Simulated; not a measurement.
Level of theory: DFT PBE, scalar-relativistic, plane waves, PAW. Settings: cutoff 420 eV, Γ-centred meshes spaced at most about 0.3 Å⁻¹, and about 0.25 Å⁻¹ or finer for metals (2π included), Gaussian smearing. No spin polarisation.

Each guess is relaxed in cell and atoms at zero pressure, on a coarse mesh first where it starts far from rest and then on a converged one. The steps can't lower the symmetry of the start, but it can rise. Energies are static (0 K, no zero-point motion).

Two unrelaxed guesses for MgScC2N2:

Guess 1.

```cif
data_structure
_symmetry_space_group_name_H-M 'P-1'
_symmetry_Int_Tables_number 2
_cell_length_a 4.0513
_cell_length_b 4.4083
_cell_length_c 7.9038
_cell_angle_alpha 103.522
_cell_angle_beta 94.202
_cell_angle_gamma 103.500
_cell_volume 132.23
loop_
_atom_site_label
_atom_site_type_symbol
_atom_site_symmetry_multiplicity
_atom_site_Wyckoff_symbol
_atom_site_fract_x
_atom_site_fract_y
_atom_site_fract_z
_atom_site_occupancy
Mg1 Mg 1 h 0.50000 0.50000 0.50000 1
Sc1 Sc 1 a 0.00000 0.00000 0.00000 1
C1 C 2 i 0.80805 0.80805 0.19195 1
N1 N 2 i 0.69698 0.69698 0.30302 1
```

Guess 2.

```cif
data_structure
_symmetry_space_group_name_H-M 'P-1'
_symmetry_Int_Tables_number 2
_cell_length_a 4.0590
_cell_length_b 4.2105
_cell_length_c 7.1351
_cell_angle_alpha 105.744
_cell_angle_beta 102.681
_cell_angle_gamma 95.102
_cell_volume 113.06
loop_
_atom_site_label
_atom_site_type_symbol
_atom_site_symmetry_multiplicity
_atom_site_Wyckoff_symbol
_atom_site_fract_x
_atom_site_fract_y
_atom_site_fract_z
_atom_site_occupancy
Mg1 Mg 1 a 0.00000 0.00000 0.00000 1
Sc1 Sc 1 h 0.50000 0.50000 0.50000 1
C1 C 2 i 0.18786 0.18786 0.81214 1
N1 N 2 i 0.29886 0.29886 0.70114 1
```

**Question.** Which guess leads to the lower structure, and by how much?

**Answer.** Guess 1 ends lower, by 146 meV/atom. Guess 1: P-1 at 22.0 Å³/atom → C2/m at 11.6 Å³/atom; Guess 2: P-1 at 18.8 Å³/atom → C2/m at 11.7 Å³/atom. The shortest distance is 1.26 Å (C–N) in the end of guess 1 and 1.26 Å (C–N) in the end of guess 2. End of guess 1. Conventional cell: a = 7.510 Å, b = 3.400 Å, c = 5.824 Å, β = 111.0°. Mg is surrounded by 2 N at 2.02 Å, 4 C at 2.54 Å, 4 N at 3.06 Å, 2 C at 3.21 Å and 4 Sc at 3.37 Å; around Sc lie 4 N at 2.28 Å, 2 C at 2.31 Å, 4 C at 2.67 Å and 4 Mg at 3.37 Å; C is surrounded by 1 N at 1.26 Å, 1 Sc at 2.31 Å, 2 Mg at 2.54 Å and 2 Sc at 2.67 Å; around N lie 1 C at 1.26 Å, 1 Mg at 2.02 Å and 2 Sc at 2.28 Å. End of guess 2. Conventional cell: a = 6.160 Å, b = 3.267 Å, c = 7.562 Å, β = 113.1°. Mg is surrounded by 6 C at 2.35–2.43 Å; around Sc lie 2 N at 2.18 Å, 4 N at 2.32 Å and 4 C at 2.70 Å; C is surrounded by 1 N at 1.26 Å, 3 Mg at 2.35–2.43 Å and 2 Sc at 2.70 Å; N is surrounded by 1 C at 1.26 Å, 1 Sc at 2.18 Å and 2 Sc at 2.32 Å.

Ends held by symmetry can be saddle points. A magnetic state wasn't ruled out in cells without spin, among them C2/m at 11.6 Å³/atom, C2/m at 11.7 Å³/atom.
